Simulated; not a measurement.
Method: DFT PBE, scalar-relativistic, plane waves, PAW. All cells share a 420 eV cutoff and Γ-centred k meshes spaced about 0.3 Å⁻¹ or finer (0.25 for metals, 2π included). No spin polarisation.

These are static total energies at zero pressure.

Two relaxed structures of Al4Sn3:

A.

```
CELL_PARAMETERS angstrom
5.72480 0.00000 0.00000
-2.86240 4.95783 0.00000
0.00000 0.00000 5.56131
ATOMIC_POSITIONS crystal
Al 0.50000 0.00000 0.50000
Al 0.00000 0.50000 0.50000
Al 0.50000 0.50000 0.50000
Al 0.00000 0.00000 0.00000
Sn 0.33333 0.66667 0.00000
Sn 0.66667 0.33333 0.00000
Sn 0.00000 0.00000 0.50000
```

B.

```
CELL_PARAMETERS angstrom
1.83982 1.06222 13.78649
-1.83982 1.06222 13.78649
0.00000 -2.12444 13.78649
ATOMIC_POSITIONS crystal
Al 0.14526 0.14526 0.14526
Al 0.85474 0.85474 0.85474
Al 0.71460 0.71460 0.71460
Al 0.28540 0.28540 0.28540
Sn 0.00000 0.00000 0.00000
Sn 0.57027 0.57027 0.57027
Sn 0.42973 0.42973 0.42973
```

Question: Which is lower in energy, and by how much?

Answer: A is lower, by 8 meV/atom. A has space group P6/mmm (No. 191), 22.5 Å³/atom and no gap on its mesh; B has space group R-3m (No. 166), 23.1 Å³/atom and no gap. Counting all near atoms (those within 1.25 times the shortest distance at each site; a plus sign parts nearer from farther groups; a slash parts the counts of unlike sites), A has Al 2+6/6+4, Sn 8/12 and B has Al 6, Sn 6. Even the lower one lies +0.21 eV/atom against the reference forms of the elements (uncorrected), so neither is stable at this level. Both come from trial cells of a structure search, whose lowest cell (R-3m, 22.2 Å³/atom) lies 63 meV/atom below the lower of the two.

The k mesh leaves some 4 meV/atom of noise in the energy of each metallic cell. Cells relaxed within their symmetry can be saddle points. Some types were kept out of the candidates beforehand, so the set may lack a known form.

Timing: 3 of the runs behind this (PBE cell relaxation; inputs of 7 atoms) took 34 s to 6.5 min of wall time each, on one thread of Arm Neoverse V2. Launch command: `dft run input.yaml --threads 1 --pin off --max-ram 2560MiB --backend cpu --events-out ev --progress --plain --runs-dir out`. The hosts were shared with other jobs. The program was a development build.
